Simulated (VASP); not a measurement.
Input of a VASP 6.6.1 run:

File INCAR:

```
SYSTEM = NaF
  PREC = Accurate
  ENCUT = 520
  EDIFF = 1E-7
  ISMEAR = 0
  SIGMA = 0.03
  LREAL = .False.
  LASPH = .True.
  NELM = 100
  ALGO = Normal
  ISIF = 2
  LWAVE = .False.
  LCHARG = .True.
  LDIPOL = .True.
  IDIPOL = 3
  DIPOL = 0.5 0.5 0.500
  GGA = PS
  LVHAR = .True.
  LVACPOTAV = .True.
  KPAR = 4
```

KPOINTS

```
Automatic mesh
0
Gamma
  8 8 1
  0 0 0
```

File POSCAR:

```
NaF                                     
1.0
    3.2725609000      0.0000000000      0.0000000000
    0.0000000000      3.2725609000      0.0000000000
    0.0000000000      0.0000000000     25.5702500000
  Na              F             
     6     6
Direct
     0.0000000000000000    0.0000000000000000    0.2741925842360448
     0.5000000000000000    0.5000000000000000    0.3640823063707550
     0.0000000000000000    0.0000000000000000    0.4547320076101112
     0.5000000000000000    0.5000000000000000    0.5452679923898889
     0.0000000000000000    0.0000000000000000    0.6359176936292450
     0.5000000000000000    0.5000000000000000    0.7258074157639552
     0.5000000000000000    0.5000000000000000    0.2732873284694902
     0.0000000000000000    0.0000000000000000    0.3642446060366539
     0.5000000000000000    0.5000000000000000    0.4547448683573084
     0.0000000000000000    0.0000000000000000    0.5452551316426917
     0.5000000000000000    0.5000000000000000    0.6357553939633461
     0.0000000000000000    0.0000000000000000    0.7267126715305098
```

Potentials or basis: VASP PAW PBE potentials, release 64 (Na_pv, F).

Command:

```console
$ cat potpaw_PBE.64/Na_pv/POTCAR potpaw_PBE.64/F/POTCAR > POTCAR
$ mpirun -np 4 vasp_std > vasp.out
```

(1) Predict the ionisation potential of the upper face.

(2) Estimate the largest force.

(3) Estimate the band gap on the k mesh.

Results:

(1) 6.82 eV.

(2) 0.007 eV/Å.

(3) 5.81 eV, direct.

Caveat: the PAW data sets were made with another functional, which shifts forces and pressure a little.

The VASP run behind this needed 58 s of wall time on 4 MPI ranks of Intel Xeon 6975P-C (Granite Rapids). The host was shared, so the time is rough.
